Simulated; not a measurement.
All numbers below come from DFT PBE, scalar-relativistic, plane waves, PAW. Cutoff 420 eV, Γ-centred meshes of about 0.25 Å⁻¹ or finer for metals and 0.3 Å⁻¹ for insulators (2π included), Gaussian smearing. No spin polarisation.

These are static total energies at zero pressure.

Two forms of Zn3CdS4 were relaxed alike.

A.

```
CELL_PARAMETERS angstrom
5.56392 0.00000 0.00000
0.00000 5.56392 0.00000
0.00000 0.00000 5.56392
ATOMIC_POSITIONS crystal
Zn 0.50000 0.00000 0.50000
Zn 0.50000 0.50000 0.00000
Zn 0.00000 0.50000 0.50000
Cd 0.00000 0.00000 0.00000
S 0.73783 0.26217 0.73783
S 0.26217 0.26217 0.26217
S 0.73783 0.73783 0.26217
S 0.26217 0.73783 0.73783
```

B.

```
CELL_PARAMETERS angstrom
7.86041 0.00000 0.00000
0.00000 6.80333 0.00000
0.00000 0.00000 6.43563
ATOMIC_POSITIONS crystal
Zn 0.75089 0.66431 0.50050
Zn 0.24911 0.66431 0.50050
Zn 0.00000 0.17390 0.50182
Zn 0.25089 0.33569 0.00050
Zn 0.74911 0.33569 0.00050
Zn 0.50000 0.82610 0.00182
Cd 0.50000 0.16456 0.50270
Cd 0.00000 0.83544 0.00270
S 0.23705 0.34181 0.36759
S 0.00000 0.83892 0.40042
S 0.50000 0.81143 0.36887
S 0.76295 0.34181 0.36759
S 0.50000 0.16108 0.90042
S 0.00000 0.18857 0.86887
S 0.73705 0.65819 0.86759
S 0.26295 0.65819 0.86759
```

Question: Which form is favoured at zero pressure, and by what margin per atom?

Answer: B is lower, by 7 meV/atom. A has Zn and Cd ordered on zinc blende sites, space group P-43m (No. 215), 21.5 Å³/atom and a gap of 1.68 eV on its mesh; B has Zn and Cd ordered on wurtzite sites, space group Pmn2_1 (No. 31), 21.5 Å³/atom and a gap of 1.74 eV. In A, around Zn lie 4 S at 2.37 Å; around Cd lie 4 S at 2.53 Å; S is surrounded by 3 Zn at 2.37 Å and 1 Cd at 2.53 Å. In B, around Zn on a site of symmetry 1 lie 4 S at 2.36–2.38 Å; Cd is surrounded by 4 S at 2.55–2.56 Å; S on a site of symmetry 1 has 3 Zn at 2.35–2.37 Å and 1 Cd at 2.55 Å; 3 more sites not described. Both come from trial cells of a structure search.

Kohn–Sham gaps at this level usually fall short of measured ones. With atoms moved at random, B came back. A had no clear such test and can be a saddle point.

Run times: of two of the runs behind this (PBE cell relaxation; inputs of 8 to 16 atoms), the shorter took 33 s of wall time and the longer 6.3 min, on one thread of Intel Xeon Platinum 8259CL (Skylake/Cascade Lake). Launch command: `dft run input.yaml --threads 1 --pin off --max-ram 2560MiB --backend cpu --events-out ev --progress --plain --runs-dir out`. The hosts were shared with other jobs. The program was a development build.
